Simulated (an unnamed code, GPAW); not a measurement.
# A Li chain with an H atom bridging one bond: relaxation, then transmission at several levels, part 2 of 4

Wanted: T(E) of a Li chain with an H atom bridging one bond at a relaxed geometry in two programs, beside the unrelaxed structure.

GPAW 26.7.0 and the unnamed code; unnamed-code plane waves; relaxation of the junction with the lead ends held (the session's first sound run).

So far. Step 2 (Relaxing the atoms): The relaxation lowered the energy of the cell by 0.187 eV.

## (3) Plane waves, PBE

Plane waves give the reference curve, free of the bias of atom-centred orbitals.

This step: unnamed-code plane waves; Landauer transmission by layers, zero bias (unnamed code).

File input.yaml:

```yaml
crystal:
  lattice:
    - [9.0, 0.0, 0.0]
    - [0.0, 9.0, 0.0]
    - [0.0, 0.0, 35.6]
  atoms:
    - { symbol: Li, position: [0.5, 0.5, 0.0414325843] }
    - { symbol: Li, position: [0.5, 0.5, 0.1242977528] }
    - { symbol: Li, position: [0.5, 0.5, 0.2071629213] }
    - { symbol: Li, position: [0.5, 0.5, 0.2900280899] }
    - { symbol: Li, position: [0.4569603811, 0.3452095821, 0.3683412561] }
    - { symbol: Li, position: [0.5165050574, 0.477050106, 0.4513787672] }
    - { symbol: H, position: [0.5253834916, 0.5065306276, 0.4985605753] }
    - { symbol: Li, position: [0.4968858886, 0.5107182605, 0.5457332147] }
    - { symbol: Li, position: [0.3555411456, 0.5218373684, 0.6293782938] }
    - { symbol: Li, position: [0.5, 0.5, 0.7099719101] }
    - { symbol: Li, position: [0.5, 0.5, 0.7928370787] }
    - { symbol: Li, position: [0.5, 0.5, 0.8757022472] }
    - { symbol: Li, position: [0.5, 0.5, 0.9585674157] }
kpoints:
  mp_grid: { grid: [1, 1, 2] }
hamiltonian:
  xc: pbe
scf:
  occupations: { method: fermi_dirac, width: 0.1 }
output:
  transmission:
    leads: [[0, 1]]
    e_range: [-2, 2]
    de: 0.025
    kmesh: [1, 1]
    reduced_basis: true
  write_potential: true
  write_density: true
  volumetric_format: npy
  elf: true
```

Command:

```
$ dft run input.yaml --threads 4 --pin off --max-ram 8192MiB --backend cpu --events-out ev --progress --plain --runs-dir out
```

Numbers of over 12 decimals in the logs are rounded to 6 here.

The program printed:

```text
[...]
Crystal: 13 atoms, lattice volume = 2883.600 Å³
Basis set: ecut = 420 eV, 56259 PW (Γ)
Bands: 32, of which v1, the nominal top of the filled ones, is band 19 counted from 1 (18 counted from 0)
Symmetry: 1 space group operations
[...]
k-points: 2
[...]
SCF iter   1: F=—  HF=-2460.807083 eV  |F-HF|=—  |Δ(HF+E_count)|=         —  Δρ=7.26e-4  dr2=1.88e-1  ethr=1.77e-3  ⟨swp⟩=15.0  Hψ=532  notcnv=0
[...]
SCF iter   9: F=-2460.794626 eV  HF=-2460.794626 eV  |F-HF|=1.40e-8  |Δ(HF+E_count)|=   3.29e-7  Δρ=7.42e-7  dr2=6.42e-8  ethr=2.70e-10  ⟨swp⟩=9.5  Hψ=304  notcnv=0
SCF 1 converged in 9 iterations: F = -2460.794626 eV  dr2 = 6.42e-8
[...]
transmission: 45 of 270 steps passed
transmission: 90 of 270 steps passed
[...]
transmission: 270 of 270 steps passed
WARN: The output density's exchange-correlation potential varies sharply where the density is thin. Do not read a vacuum level from v_tot or v_xc, or from such a field of the output density. On a cell that repeats whose density bears no net charge and no dipole along the vacuum's axis use v_es (v_loc + v_h of the components); under efield.dipole_correction with no amplitude use v_es + v_field, which holds any externa [...]
SCF converged after 9 iterations
Free energy (F): -2460.794626 eV
[...]
Internal energy: -2460.531338 eV  (E = F + TS)
E sigma→0 (E₀):  -2460.662982 eV
Entropy (-TS):   -0.263287 eV (-20.253 meV/atom)
Fermi energy:    -2.750788 eV
[...]
--- Band table (eV) ---
  k-point 0: bands = [... 15 lower, -3.3513, -3.1944, -2.9945, -2.7635, -2.4810, -2.1600, -1.8574, -1.6159, ... 9 higher]
  k-point 1: bands = [... 15 lower, -3.3536, -3.1913, -2.9980, -2.7608, -2.4820, -2.1616, -1.8526, -1.6211, ... 9 higher]
--- Transmission ---
  basis      : 717 plane waves across, 45 finite elements along
  points     : 1, standing for a mesh of 1 x 1
  filling    : by the input's occupations and mesh, since the crystals that have channels conduct as metals do. If one of these is a semiconductor, that mesh has misplaced its level
  energies   : 161 from -2.000000 to 2.000000 eV about the Fermi level, 0.025000 eV apart; the leads are filled to 0.000000 eV, and channels, transmission and decay are at 0.000000 eV
  crystal 0  : Li1, at the sites [0, 1], period 2.9500 Å, over 23.60 Å; its Hamiltonian steps by up to 22.0 meV
    offset         : up to 0.0000 Å between an atom of the period and one for which it stands
    filled         : 7.4 meV over the level at which it is neutral
    channels       : 1.000000e0 a spin
    conductance    : 9.5655e13 S/m² at 300 K; may be off by some 0.0 % by where its bands' edges are placed, 0.0 % from the distance to neutral
  junction   : crystal 0 to crystal 0, -0.00 to 32.65 Å
    transmission   : 2.579600e-4 a spin
    error estimate : 8.584379e-8 a spin from the reduction of the transverse basis, at the most 7.565151e-4 at 1.500000 eV
    conductance    : 2.5018e10 S/m² at 300 K (2.5016e10 on every other energy)
    error estimate : 0.0 % from the energy spacing and 0.0 % from band edges of the leads and from resonances (wavevectors taken as independent; lower de), 0.1 % from the reduction of the transverse basis, 22.7 % from the steps of its leads' Hamiltonians or their offsets (lay more layers), 3.9 % from the distance to neutral
    resistance     : 3.9961e1 Ω µm² beyond half of each lead's own
```

Wall time 44 s (4 threads of Intel Xeon Platinum 8259CL at 2.50GHz (Skylake/Cascade Lake), shared host); peak memory 1.9 GiB.

In the SCF lines HF is the Harris–Foulkes energy and dr2 the Hartree energy of the density residual, in eV; the loop may stop once dr2 is under the threshold and the program's other checks hold. Hψ counts applications of the Hamiltonian.

Numbers from this step:

```
lead level                                              : 0 eV from the Fermi level
transmission at the Fermi level (one spin)              : 2.58e-4
open channels of the lead at the Fermi level (one spin) : 1
step of the potential along the lead                    : 22 meV
offset of the lead                                      : 0 Å
filling of the lead less its bulk value, in size        : 7.4 meV
conductance                                             : 2.62e-4 G₀
```

One spin. The transmission, zone mean by energy, zero at the Fermi level:

```
energy (eV)  transmission, zone mean
     -2.000                        0
     -1.800                        0
     -1.600                        0
     -1.400                        0
     -1.200                        0
     -1.000                        0
     -0.800                        0
     -0.600                   6.7e-4
     -0.400                   7.6e-4
     -0.200                   5.7e-4
      0.000                   2.6e-4
      0.200                   6.1e-5
      0.400                   8.6e-8
      0.600                   6.5e-5
      0.800                   4.0e-4
      1.000                  0.00131
      1.200                  0.00123
      1.400                        0
      1.575                    0.657
      1.600                    0.639
      1.800                    0.511
      2.000                    0.524
```

One spin. Table of open channels, zone mean by energy, zero at the Fermi level:

```
energy (eV)  open channels, zone mean
     -0.800                         0
     -0.600                         1
     -0.400                         1
     -0.200                         1
      0.000                         1
      0.200                         1
      0.400                         1
      0.600                         1
      0.800                         1
      1.000                         1
      1.200                         1
      1.400                         0
      1.600                         2
      1.800                         2
      2.000                         2
```

Crystal 0, spin -, k parallel (0, 0); distinct values, listed up to 1.5 1/Å. Table of Im kz of the slowest decaying states by energy, zero at the Fermi level:

| energy (eV) | decay 1 (Å⁻¹) | decay 2 (Å⁻¹) | decay 3 (Å⁻¹) | decay 4 (Å⁻¹) |
| --- | --- | --- | --- | --- |
| -2.000 | 0.643 | 0.961 | 1.18 | 1.21 |
| -1.800 | 0.589 | 0.933 | 1.15 | 1.19 |
| -1.600 | 0.530 | 0.905 | 1.13 | 1.16 |
| -1.400 | 0.462 | 0.875 | 0.875 | 1.10 |
| -1.200 | 0.381 | 0.844 | 1.08 | 1.12 |
| -1.000 | 0.276 | 0.812 | 1.05 | 1.09 |
| -0.800 | 0.0806 | 0.779 | 1.02 | 1.07 |
| -0.600 | 0.744 | 0.997 | 1.05 | 1.19 |
| -0.400 | 0.708 | 0.968 | 1.02 | 1.17 |
| -0.200 | 0.669 | 0.939 | 0.994 | 1.14 |
| 0.000 | 0.628 | 0.909 | 0.968 | 1.12 |
| 0.200 | 0.585 | 0.877 | 0.940 | 1.10 |
| 0.400 | 0.537 | 0.844 | 0.912 | 1.07 |
| 0.600 | 0.485 | 0.810 | 0.882 | 1.05 |
| 0.800 | 0.427 | 0.775 | 0.852 | 1.02 |
| 1.000 | 0.360 | 0.360 | 0.737 | 0.821 |
| 1.200 | 0.276 | 0.698 | 0.788 | 0.970 |
| 1.400 | 0.0427 | 0.151 | 0.151 | 0.655 |
| 1.600 | 0.136 | 0.610 | 0.719 | 0.914 |
| 1.800 | 0.178 | 0.562 | 0.681 | 0.885 |
| 2.000 | 0.203 | 0.508 | 0.641 | 0.855 |

Crystal 0, spin -, k parallel (0, 0). The Re kz of states that move upwards by energy, zero at the Fermi level:

```
energy (eV)  channel 1 (Å⁻¹)  channel 2 (Å⁻¹)
     -0.800                -                -
     -0.700            0.170                -
     -0.600            0.254                -
     -0.500            0.317                -
     -0.400            0.370                -
     -0.300            0.417                -
     -0.200            0.459                -
     -0.100            0.498                -
      0.000            0.535                -
      0.100            0.570                -
      0.200            0.604                -
      0.300            0.637                -
      0.400            0.668                -
      0.500            0.699                -
      0.600            0.730                -
      0.700            0.760                -
      0.800            0.791                -
      0.900            0.822                -
      1.000            0.855                -
      1.100            0.889                -
      1.200            0.927                -
      1.300            0.976                -
      1.400                -                -
      1.500           0.0618           0.0618
      1.600            0.175            0.175
      1.700            0.239            0.239
      1.800            0.290            0.290
      1.900            0.333            0.333
      2.000            0.371            0.371
```

The electrostatic potential energy of an electron (with the applied field's), less the Fermi level, planar mean oscillates, so the rows of the table below give means over windows of 2.82 Å about each position, cut where the curve ends. Its maxima inside the range that stand out by 2 % of the span (Å: eV): 3.0: 3.22, 5.9: 3.20, 8.8: 3.18, 11.7: 2.97, 14.4: 2.92, 17.4: 2.91, 18.2: 2.90, 21.1: 2.93, 23.9: 3.01, 26.8: 3.19, 29.7: 3.21, 32.6: 3.22. Its minima: 1.5: 2.42, 4.5: 2.40, 7.4: 2.41, 10.4: 2.26, 13.1: 2.27, 16.0: 1.97, 17.8: 2.77, 19.4: 1.97, 22.4: 2.27, 25.2: 2.27, 28.2: 2.42, 31.1: 2.40, 34.1: 2.42.

Table of electrostatic potential energy of an electron (with the applied field's), less the Fermi level, planar mean by z; means over each step:

```
z (Å)  electrostatic potential energy of an electron (with the applied field's), less the Fermi level, planar mean (eV)
 1.41                                                                                                              2.89
 4.23                                                                                                              2.87
 7.05                                                                                                              2.88
 9.87                                                                                                              2.77
12.69                                                                                                              2.69
15.51                                                                                                              2.51
18.33                                                                                                              2.59
21.15                                                                                                              2.64
23.97                                                                                                              2.72
26.79                                                                                                              2.87
29.61                                                                                                              2.91
32.43                                                                                                              2.91
35.25                                                                                                              2.79
```

The valence density, planar mean oscillates, so the rows of the table below give means over windows of 2.97 Å about each position, cut where the curve ends. Its maxima inside the range that stand out by 2 % of the span (Å: e/Å³): 1.5: 0.0455, 4.5: 0.0453, 7.4: 0.0451, 10.4: 0.0442, 13.1: 0.0452, 16.0: 0.0431, 17.8: 0.0181, 19.4: 0.0438, 22.4: 0.0464, 25.2: 0.0442, 28.2: 0.0451, 31.1: 0.0453, 34.1: 0.0455. Its minima: 3.6: 0.00465, 5.3: 0.00456, 9.5: 0.00479, 11.1: 0.00441, 15.3: 0.00377, 16.8: 0.00516, 18.8: 0.00525, 20.2: 0.00373, 24.5: 0.00430, 26.1: 0.00477, 30.3: 0.00456, 32.0: 0.00465.

The valence density, planar mean by z; means over each step:

z (Å), valence density, planar mean (e/Å³) and a bar from the least value:
```
     1.49     0.0125 ##
     4.46     0.0125 #
     7.42     0.0126 ####
    10.39     0.0125 #
    13.36     0.0130 #########
    16.33     0.0143 ##############################
    19.30     0.0136 ###################
    22.27     0.0129 ########
    25.24     0.0124 
    28.21     0.0126 ###
    31.18     0.0125 #
    34.15     0.0130 ##########
```

Valence density in the ca plane at fractional y = 0.500, with atoms of Li and H within 0.2 Å of it. It is the smooth field of the valence electrons, not physical close to the nuclei.

Values in e/Å³, 13 rows by 16 columns, each cell a mean:
```
0.0 0.0 0.0 0.0 0.0 0.0 0.0 0.0 0.0 0.0 0.0 0.0 0.0 0.0 0.0 0.0
0.0 0.0 0.0 0.0 0.0 0.0 0.0 0.0 0.0 0.0 0.0 0.0 0.0 0.0 0.0 0.0
0.0 0.0 0.0 0.0 0.0 0.0 0.0 0.0 0.0 0.0 0.0 0.0 0.0 0.0 0.0 0.0
0.0 0.0 0.0 0.0 0.0 0.0 0.0 0.0 0.0 0.0 0.0 0.0 0.0 0.0 0.0 0.0
0.0 0.0 0.0 0.0 0.0 0.0 0.0 0.0 0.1 0.1 0.0 0.0 0.0 0.0 0.0 0.0
0.0 0.7 0.1 0.0 0.0 0.0 0.1 1.1 0.4 0.4 0.5 0.1 0.0 0.0 0.0 0.0
0.1 3.5 0.2 0.0 0.0 0.0 0.1 2.0 0.4 0.5 3.2 0.4 0.0 0.0 0.0 0.1
0.0 0.1 0.0 0.0 0.0 0.0 0.0 0.0 0.1 0.1 0.2 0.1 0.1 0.8 0.1 0.0
0.0 0.0 0.0 0.0 0.0 0.0 0.0 0.0 0.0 0.0 0.0 0.0 0.0 2.3 0.3 0.0
0.0 0.0 0.0 0.0 0.0 0.0 0.0 0.0 0.0 0.0 0.0 0.0 0.0 0.0 0.0 0.0
0.0 0.0 0.0 0.0 0.0 0.0 0.0 0.0 0.0 0.0 0.0 0.0 0.0 0.0 0.0 0.0
0.0 0.0 0.0 0.0 0.0 0.0 0.0 0.0 0.0 0.0 0.0 0.0 0.0 0.0 0.0 0.0
0.0 0.0 0.0 0.0 0.0 0.0 0.0 0.0 0.0 0.0 0.0 0.0 0.0 0.0 0.0 0.0
```
Columns run along c (16.0 Å, from fractional 0.25 to 0.70 of the cell), rows up along a (9.0 Å). Atoms in or near the plane, at fractional coordinates: Li at (0.29, 0.50), H at (0.50, 0.53), Li at (0.55, 0.50), Li at (0.63, 0.36).

ELF in the ca plane at fractional y = 0.500, with atoms of Li and H within 0.2 Å of it. It is the smooth field of the valence electrons, not physical close to the nuclei.

Ten even steps from '0' (0.00 × 1e-1) to '9' (9.99 × 1e-1), each cell a mean:
```
00000000001234566410000000000013688875421000
11000000001234565310000000000001367654210000
22110000011345776310000000000000246653210000
43321111123467887410000000000000156654211000
66532222345678998510000011000000257765322111
88754334567789999620001356410000378876543332
99875556788999999720003799841001489988766544
99975568899999999720017999982001699999888765
99731258999999999610018999992001799999999974
98300017999999999301107999970000599999999961
96037305999999999117825999932640399999999940
94179803999999999129934999926981399999999940
95069604999999999305614999915960499842379950
97102017999999999610006999911211799301017981
99510159999999999940006999820015996038603997
99864589999999999972002687410159995059812999
99876688999999999972000232100389996015303999
88765567899999999972000000001489999300016999
76544446778999999962000000001589999842369998
44322233567889999862000000001599999998899987
22111112345678899852000000002699999999998875
11000001123567888752000000002589999999987653
00000000012345777641000000001489999998876431
00000000001234566531000000000158899887653210
```
Columns run along c (16.0 Å, from fractional 0.25 to 0.70 of the cell), rows up along a (9.0 Å). Atoms in or near the plane, at fractional coordinates: Li at (0.29, 0.50), H at (0.50, 0.53), Li at (0.55, 0.50), Li at (0.63, 0.36).

Electrostatic potential energy in the ca plane at fractional y = 0.500, with atoms of Li and H within 0.2 Å of it. With pseudopotentials it is smooth inside the atoms' cores, unlike the true potential.

Ten even steps from '0' (-20 eV) to '9' (1 eV), each cell a mean:
```
99999999999999999999999999999999999999999999
99999999999999999999999999999999999999999999
99999999999999999999999999999999999999999999
99999999999999999999999999999999999999999999
99999999999999999999999999999999999999999999
99999999999999999999999999999999999999999999
99999999999999999999999999999999999999999999
99999999999999999988889999999889999999999999
99887889999999999887789999998888999999999998
98765678999999999864368988986567899999999987
87510168999999998730017612762015899999999986
87300047899999998720006601740003789999999874
87400057899999998741027877850004789887788875
88642478999999999875568999974236888753468887
98877789999999999988789999987778888610047888
99988899999999999998899999998888988500037899
99999999999999999999999999999999998620157899
99999999999999999999999999999999998765678999
99999999999999999999999999999999999888889999
99999999999999999999999999999999999998899999
99999999999999999999999999999999999999999999
99999999999999999999999999999999999999999999
99999999999999999999999999999999999999999999
99999999999999999999999999999999999999999999
```
Columns run along c (16.0 Å, from fractional 0.25 to 0.70 of the cell; values clipped at the 3rd and 97th percentile), rows up along a (9.0 Å). Atoms in or near the plane, at fractional coordinates: Li at (0.29, 0.50), H at (0.50, 0.53), Li at (0.55, 0.50), Li at (0.63, 0.36).

The largest of the program's own error estimates on the conductance is 23 %. T at the Fermi level is 2.6e-4 of 1 open channels a spin.

[end of part 2 of 4]

[Logs are printed without paths, hosts, clocks, repeated set-up lines and the standing remarks that a program may print on its own settings, such as how far it seeks lower states.]

[Hosts, paths, dates, database ids (printed as entryN), source tags and the programs' standing remarks are cut or masked in the printed files.]
